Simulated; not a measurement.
**Li2Se (antifluorite): gap against strain (uniaxial along [111], other directions held)**

Antifluorite Li2Se, relaxed with r2SCAN in a PAW code, then strained (uniaxial along [111], other directions held; changes of length per length, axes as in the cell below) with the atoms relaxed again within the symmetry that is left. Space group Fm-3m (No. 225), cubic; a = 5.987 Å in the conventional setting, 17.88 Å³ an atom. Around Se lie 8 Li at 2.59 Å; around Li lie 4 Se at 2.59 Å. (Simulation; spin polarisation is off.)

```
Se Li
1.0
     0.00000    2.99352    2.99352
     2.99352    0.00000    2.99352
     2.99352    2.99352    0.00000
Se Li
1 2
Direct
  0.00000 0.00000 0.00000
  0.25000 0.25000 0.25000
  0.75000 0.75000 0.75000
```

Gaps are the least over each mesh (PBE 8×8×8, r2SCAN 8×8×8, HSE06 6×6×6 when unstrained) and the special points, which keep their unstrained names; stress is the change from the unstrained cell, compression positive.

```
strain (%)  gap, PBE (eV)  gap, r2SCAN (eV)  gap, HSE06 (eV)  edges, HSE06  stress along the strain, r2SCAN (GPa)  energy rise, r2SCAN (meV/atom)
     -5.08          2.758             3.258            3.598         Γ → X                                  +4.29                            11.6
     -4.71          2.776             3.276            3.616         Γ → X                                  +3.94                             9.9
      -4.0          2.809             3.310            3.650         Γ → X                                  +3.28                             7.0
       0.0          2.974             3.478            3.816         Γ → X                                   0.00                             0.0
     +0.52          2.973             3.477            3.815         Γ → X                                  -0.40                             0.1
      +2.0          2.961             3.462            3.802         Γ → X                                  -1.40                             1.7
```

Between zero and the nearest strains the slope of the HSE06 gap against strain is +0.042 eV per percent for negative and -0.001 for positive strain.

The runs are scalar-relativistic, without spin-orbit coupling.

The meshes of the hybrids are coarse, so their gaps aren't converged to the digits shown.

Wall time of the runs with 3 atoms in the input: PBE single point (6 runs), 0.64 to 6.4 s each; r2SCAN single point (6 runs), 1.3 to 12 s each; HSE06 single point (6 runs), 23 s to 4.4 min each. They ran on 2 to 4 threads of Arm Neoverse V1 or Arm Neoverse V2 (where recorded). Each time covers all that its run computed. Some hosts were shared, and the program was a development build.
